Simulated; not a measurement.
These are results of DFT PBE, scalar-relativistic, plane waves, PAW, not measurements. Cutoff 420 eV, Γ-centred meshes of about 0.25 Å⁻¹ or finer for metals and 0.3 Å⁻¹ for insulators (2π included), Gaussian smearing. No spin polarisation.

Temperature and zero-point effects are left out.

Two forms of TlHg₃S₂ were relaxed alike.

A.

```
CELL_PARAMETERS angstrom
5.60472 0.00000 0.00000
-2.80236 4.85383 0.00000
0.00000 0.00000 5.51647
ATOMIC_POSITIONS crystal
Tl 0.66667 0.33333 0.00000
Hg 0.00000 0.00000 0.50000
Hg 0.00000 0.00000 0.00000
Hg 0.33333 0.66667 0.50000
S 0.33333 0.66667 0.00000
S 0.66667 0.33333 0.50000
```

B.

```
CELL_PARAMETERS angstrom
3.89073 0.00000 0.00000
0.00000 6.56953 0.00000
0.00000 0.00000 6.60693
ATOMIC_POSITIONS crystal
Tl 0.50000 0.50000 0.35661
Hg 0.50000 0.00000 0.71937
Hg 0.50000 0.00000 0.13586
Hg 0.50000 0.50000 0.79299
S 0.00000 0.50000 0.05927
S 0.00000 0.00000 0.43590
```

Problem. Which would you expect to be lower, and how large is the difference?

Solution. B is lower, by 41 meV/atom. A has space group P-6m2 (No. 187), 25.0 Å³/atom and no gap on its mesh; B has space group Pmm2 (No. 25), 28.1 Å³/atom and no gap. Counting S atoms around Hg and Tl (those within 1.25 times the shortest such distance or 1.15 times the sum of covalent radii, 1.27 where that leaves under three; a plus sign parts nearer from farther groups; the shortest distance is added where it exceeds 1.18 times the sum of covalent radii; a slash parts the counts of unlike sites), A has Tl 2+3, Hg 3 from 3.2 Å/2+3 and B has Tl 2, Hg 2. The lower one is the more open, so pressure narrows the difference. Both come from trial cells of a structure search, whose lowest cell (P-3m1, 26.0 Å³/atom) lies 93 meV/atom below the lower of the two.

These runs have no spin–orbit coupling, which can matter for Hg and Tl. In P-6m2, Pmm2 an odd number of electrons in the primitive cell allows no gap without spin; a larger cell or a magnetic state could open one. Cells relaxed within their symmetry can be saddle points. Some types were kept out of the candidates beforehand, so the set may lack a known form.

Time and hardware: 3 of the runs behind this (PBE cell relaxation; inputs of 6 atoms) needed 94 s to 6.2 min of wall time each, on one thread of Arm Neoverse V2. Launch command: `dft run input.yaml --threads 1 --pin off --max-ram 2560MiB --backend cpu --events-out ev --progress --plain --runs-dir out`. The hosts were shared with other jobs. The program was a development build.
